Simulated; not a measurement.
LaN built on the rocksalt prototype, relaxed with r2SCAN. The symmetry is Fm-3m (No. 225, cubic); a = 5.306 Å in the conventional setting, 18.67 Å³ an atom. La is surrounded by 6 N at 2.65 Å; N is surrounded by 6 La at 2.65 Å.

The axes x, y and z are those of this cell:
```yaml
crystal:
  lattice:
    - [0.00000, 2.65276, 2.65276]
    - [2.65276, 0.00000, 2.65276]
    - [2.65276, 2.65276, 0.00000]
  atoms:
    - { symbol: La, position: [0.00000, 0.00000, 0.00000] }
    - { symbol: N, position: [0.50000, 0.50000, 0.50000] }
```

Unstrained: With HSE06 the gap is 0.787 eV and direct, at X. Meshes: HSE06 6×6×6. Strains are changes of length per length. After each strain the atoms were relaxed again with r2SCAN within the symmetry that the strain leaves, so tilts or polar shifts that break it weren't tested; points keep the names that they have in the unstrained zone. The values are computed, spin-unpolarised, and not measurements.

**Question.** Estimate what uniaxial -4.87 % along z, other directions held does to the gap.

**Answer.** HSE06: the gap goes from 0.787 to 0.030 eV (-0.757 eV); so small a gap is at the limit of these settings.

**Question.** Estimate what biaxial +0.37 % in x and y, z held does to the gap.

**Answer.** HSE06: the gap goes from 0.787 to 0.801 eV (+0.014 eV).

**Question.** Estimate what epitaxial -5.82 % in the xy plane, free normal strain +4.91 % does to the gap.

**Answer.** HSE06: gap 0.79 before, none (overlap 0.01) after (eV); it has closed.

Spin-orbit coupling is left out.

The meshes of the hybrids are coarse, so their gaps aren't converged to the digits shown.

Timing: 4 timed runs behind this (HSE06 single point; inputs of 2 atoms) took 26 to 56 s of wall time each, on 2 to 4 threads (processor not recorded). The program was a development build.
